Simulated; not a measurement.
Input

```yaml
crystal:
  lattice:
    - [0.0, 3.1960578649, 3.1960578649]
    - [3.1960578649, 0.0, 3.1960578649]
    - [3.1960578649, 3.1960578649, 0.0]
  atoms:
    - { symbol: Sc, position: [0.125, 0.125, 0.125] }
    - { symbol: Sc, position: [0.875, 0.875, 0.875] }
hamiltonian:
  xc: pbe
  pseudopotentials:
    kind: paw
    paw:
      Sc: "pseudopotentials/Sc.paw"
basis:
  ecutwfc: 420
  fft_grid_basis: typed
kpoints:
  mp_grid: { grid: [14, 14, 14], shift: [0, 0, 0] }
magnetization:
  spin_polarized: false
scf:
  occupations: { method: fermi_dirac, width: 0.1 }
output:
  stress: true
```

Output

```
Engine: dft, x86_64-unknown-linux-gnu
Pseudopotentials: kind: paw
Pseudopotential: Sc, paw, valence charge 11, recommended cutoff 420 eV (normal) 
Functional definition: PBE
  parameter kappa = 0.804
  parameter beta = 0.06672455060314922
  exchange = pbe_x(kappa = kappa, mu = beta*pi^2/3)
  correlation = pbe_c(beta = beta)
Crystal: 2 atoms, lattice volume = 65.294 Å³
Basis set: ecut = 420 eV, 1243 PW (Γ)
Bands: 15, of which v1, the nominal top of the filled ones, is band 11 counted from 1 (10 counted from 0)
Symmetry: 48 space group operations
Space group: Fd-3m (ITA 227), of the structure as read, at distance tolerance 4.0e-5 Å
k-points: 104 of 2744
Non-local potential: Sc, projectors of the file, l = 0: 3, l = 1: 2, l = 2: 3, l = 3: 1
PAW form: soft (Blöchl's): semilocal exchange-correlation on the pseudo side does not see the compensation charge
PAW one-centre angular grid: Sc, 590 points (default); XC on 64 Gauss nodes
Initial density: superposition of atomic densities (neutral atoms: chi_scale 0, normalization atom), corrected by the library's trained network
Initial wavefunctions: pseudopotential atomic-orbital guess
Functional: x = pbe(κ = 0.804, μ = 0.2195149727645171), c = pbe(β = 0.06672455060314922)
SCF iter   1: F=—  HF=-4267.710663 eV  |F-HF|=—  |Δ(HF+E_count)|=         —  Δρ=4.03e-3  dr2=1.16e-2  ethr=1.77e-3  ⟨swp⟩=4.0  Hψ=14418  notcnv=0
automatic band count: the SCF goes on with 19 bands, as 15 were too few: the levels above may hold too much charge
SCF iter   2: F=—  HF=-4267.711295 eV  |F-HF|=—  |Δ(HF+E_count)|=   6.32e-4  Δρ=2.66e-3  dr2=5.94e-3  ethr=5.29e-5  ⟨swp⟩=1.0  Hψ=2808  notcnv=0
SCF iter   3: F=—  HF=-4267.711713 eV  |F-HF|=—  |Δ(HF+E_count)|=   4.18e-4  Δρ=3.80e-4  dr2=1.78e-4  ethr=2.70e-5  ⟨swp⟩=2.0  Hψ=2235  notcnv=0
SCF iter   4: F=—  HF=-4267.711698 eV  |F-HF|=—  |Δ(HF+E_count)|=   1.53e-5  Δρ=1.26e-4  dr2=8.02e-6  ethr=8.07e-7  ⟨swp⟩=2.0  Hψ=2176  notcnv=0
SCF iter   5: F=—  HF=-4267.711705 eV  |F-HF|=—  |Δ(HF+E_count)|=   7.23e-6  Δρ=2.94e-5  dr2=4.37e-7  ethr=3.64e-8  ⟨swp⟩=2.0  Hψ=2299  notcnv=0
SCF iter   6: F=-4267.711705 eV  HF=-4267.711705 eV  |F-HF|=1.75e-8  |Δ(HF+E_count)|=   4.15e-7  Δρ=5.61e-6  dr2=1.51e-8  ethr=4.55e-10  ⟨swp⟩=4.0  Hψ=5361  notcnv=0
SCF 1 converged in 6 iterations: F = -4267.711705 eV  dr2 = 1.51e-8
SCF converged after 6 iterations
Free energy (F): -4267.711705 eV
Harris-Foulkes:  -4267.711705 eV  (|F-HF|=1.75e-8)
Internal energy: -4267.542752 eV  (E = F + TS)
E sigma→0 (E₀):  -4267.627229 eV
Entropy (-TS):   -0.168953 eV (-84.477 meV/atom)
Fermi energy:    6.217224 eV
--- Per-component energies (eV) ---
  E_band       = -409.402526
  E_kinetic    = 521.317151
  E_local      = -2136.341898  (includes V_loc(G=0)·N_el)
  E_nonlocal   = 174.074020
  E_hartree    = 761.315772
  E_xc         = -205.925261
  E_vxc        = -254.700808  (∫ρ·V_xc dr)
  E_paw        = -1913.654036  (= ΣΔE_a)
  E_vpaw       = -236.383403  (= ΣTr[D̂ρ^β])
  E_aug_tail   = 0.000021  (compensation charges beyond the density's cutoff)
  E_ewald      = -1468.328521
  E_smearing   = -0.168953  (= −TS)
  E_closure    = 0.000000  (closes the sum)
  Σ components = -4267.711705   (vs F -4267.711705, Δ=0.00e0)
--- Stress (GPa, compression-positive) ---
        0.810933       0.000000       0.000000
        0.000000       0.810933      -0.000000
        0.000000      -0.000000       0.810933
  P = ⅓ Tr σ = 0.8109 GPa (8.109 kbar)
```

Run time: the PBE equation of state behind this (2 atoms in its input) needed 9.9 s of wall time on one thread (processor not recorded). The program was a development build.
